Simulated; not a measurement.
# GeSi: the band gap up the ladder of functionals

An exercise on one series of results from a longer session: the logs are not shown, and one member is left open.

The runs shown are made with an electronic-structure code. PAW datasets, plane waves. No spin polarisation and no zero-point or thermal motion; the cell was built from a prototype and may be hypothetical.

### The structure to begin with

The cell was relaxed beforehand with r2SCAN.

It is cubic, F-43m (No. 216); a = 5.545 Å in the conventional setting, 21.31 Å³ an atom. Ge has 4 Si at 2.40 Å; Si has 4 Ge at 2.40 Å.

Coordinates:

```cif
data_structure
_symmetry_space_group_name_H-M 'P 1'
_symmetry_Int_Tables_number 1
_cell_length_a 3.9207
_cell_length_b 3.9207
_cell_length_c 3.9207
_cell_angle_alpha 60.000
_cell_angle_beta 60.000
_cell_angle_gamma 60.000
_cell_volume 42.62
loop_
_atom_site_label
_atom_site_type_symbol
_atom_site_fract_x
_atom_site_fract_y
_atom_site_fract_z
_atom_site_occupancy
Ge1 Ge 0.00000 0.00000 0.00000 1
Si1 Si 0.25000 0.25000 0.25000 1
```

Set-up of the first run:

File input.yaml:

```yaml
crystal:
  lattice:
    - [0.0, 2.7723312754, 2.7723312754]
    - [2.7723312754, 0.0, 2.7723312754]
    - [2.7723312754, 2.7723312754, 0.0]
  atoms:
    - { symbol: Ge, position: [0.0, 0.0, 0.0] }
    - { symbol: Si, position: [0.25, 0.25, 0.25] }
kpoints:
  mp_grid: { grid: [8, 8, 8] }
  band_path:
    path:
      - [[0.0, 0.0, 0.0], [-0.5, -0.5, 0.0], [-0.375, -0.375, 0.25]]
      - [[-0.375, 0.0, 0.375], [0.0, 0.0, 0.0], [0.0, 0.0, 0.5], [-0.5, -0.25, 0.25], [-0.5, -0.5, 0.0]]
    npoints: 10
hamiltonian:
  xc: pbe
scf:
  occupations: { method: fermi_dirac, width: 0.02 }
  n_extra_bands: 4
output:
  forces: true
  stress: true
  eigenvalues: true
```

Among the steps run: Band structure with PBE; Single point with r2SCAN; HSE06; PBE+SOC at the same geometry; PBE0; Single point with LDA; Quasiparticle levels, G0W0@PBE; DDH-PBE0 at the same geometry; Single point with HSE06+SOC; r2SCANh; Single point with Hartree-Fock.

One of the session's tables, all rows but one given; the rest of the session is left out.

| level | gap (eV) |
| --- | --- |
| PBE | 0.57 |
| r2SCAN | 0.78 |
| HSE06 | 1.11 |
| PBE+SOC | 0.51 |
| PBE0 | 1.74 |
| LDA | 0.48 |
| G0W0@PBE (127 empty bands) | ? |
| G0W0@PBE (315 empty bands) | 1.03 |
| DDH-PBE0 | 0.88 |
| HSE06+SOC | 1.09 |
| r2SCANh | 1.19 |
| Hartree-Fock | 6.12 |

**Question.** Estimate the row for G0W0@PBE (127 empty bands).

**Answer.** gap (eV): 0.97. In the column «gap (eV)» it lies between DDH-PBE0 (0.88) and G0W0@PBE (315 empty bands) (1.03).

Meshes: PBE 8×8×8, r2SCAN 8×8×8, HSE06 6×6×6, PBE+SOC 8×8×8, PBE0 6×6×6, LDA 8×8×8, DDH-PBE0 6×6×6, HSE06+SOC 4×4×4, r2SCANh 6×6×6, Hartree-Fock 6×6×6

What this shows: The gap runs from 0.48 eV (LDA) to 6.12 eV (Hartree-Fock). PBE reaches 56 % of the G0W0@PBE value, and r2SCAN 76 %. PBE0 lies 0.64 eV above HSE06, which differs from it by screening the long-range exchange. Hartree-Fock lies above G0W0@PBE by 5.1 eV. No extrapolation in bands, cutoff or mesh was made for G0W0.

To keep in mind: Warnings in the runs' records: stress scf threshold loose, stress exchange threshold loose.

Cost: 12 timed runs behind this (inputs of 2 atoms) needed 1.6 to 93 s of wall time each (median 63 s), on 2 threads (processor not recorded). Among them: LDA single point, 1.6 s; PBE band structure, 2.2 s; r2SCAN single point, 3 s; PBE0 single point, 62 s; HSE06 single point, 64 s; r2SCANh single point, 64 s. The times give a sense of scale, and aren't a controlled comparison. The program was a development build.
